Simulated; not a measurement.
Computed with DFT PBE, scalar-relativistic, plane waves, PAW. All cells share a 420 eV cutoff and Γ-centred k meshes spaced at most about 0.3 Å⁻¹ (about 0.25 or finer for metals, 2π included). No spin polarisation.

These are static total energies at zero pressure.

Task: Order these relaxed structures of TiSiMo4 by energy, lowest first, with the energy over the lowest of them.
A.

```cif
data_structure
_symmetry_space_group_name_H-M 'P-6m2'
_symmetry_Int_Tables_number 187
_cell_length_a 2.9957
_cell_length_b 2.9957
_cell_length_c 12.1469
_cell_angle_alpha 90.000
_cell_angle_beta 90.000
_cell_angle_gamma 120.000
_cell_volume 94.41
loop_
_atom_site_label
_atom_site_type_symbol
_atom_site_symmetry_multiplicity
_atom_site_Wyckoff_symbol
_atom_site_fract_x
_atom_site_fract_y
_atom_site_fract_z
_atom_site_occupancy
Ti1 Ti 1 b 0.00000 0.00000 0.50000 1
Si1 Si 1 a 0.00000 0.00000 0.00000 1
Mo1 Mo 2 i 0.66667 0.33333 0.15806 1
Mo2 Mo 2 h 0.33333 0.66667 0.32644 1
```

B.

```cif
data_structure
_symmetry_space_group_name_H-M 'F-43m'
_symmetry_Int_Tables_number 216
_cell_length_a 7.3269
_cell_length_b 7.3269
_cell_length_c 7.3269
_cell_angle_alpha 90.000
_cell_angle_beta 90.000
_cell_angle_gamma 90.000
_cell_volume 393.34
loop_
_atom_site_label
_atom_site_type_symbol
_atom_site_symmetry_multiplicity
_atom_site_Wyckoff_symbol
_atom_site_fract_x
_atom_site_fract_y
_atom_site_fract_z
_atom_site_occupancy
Ti1 Ti 4 a 0.00000 0.00000 0.00000 1
Si1 Si 4 d 0.25000 0.25000 0.75000 1
Mo1 Mo 16 e 0.87543 0.37543 0.87543 1
```

Result: A (0 meV/atom), B (153 meV/atom). Forms: A P-6m2; B F-43m. Counting Mo or Ti atoms around Si (for each partner element, those within 1.25 times its shortest distance or 1.15 times the sum of covalent radii, where it is the nearest in units of that sum or under 1.3): A has Si 6; B has Si 16. Both come from invented guesses. Even the lowest of the cells shown lies +0.06 eV/atom against the elements.

Cells relaxed within their symmetry can be saddle points. Some structure types and database cells were kept out of the candidates from the start, so a known form may be missing.
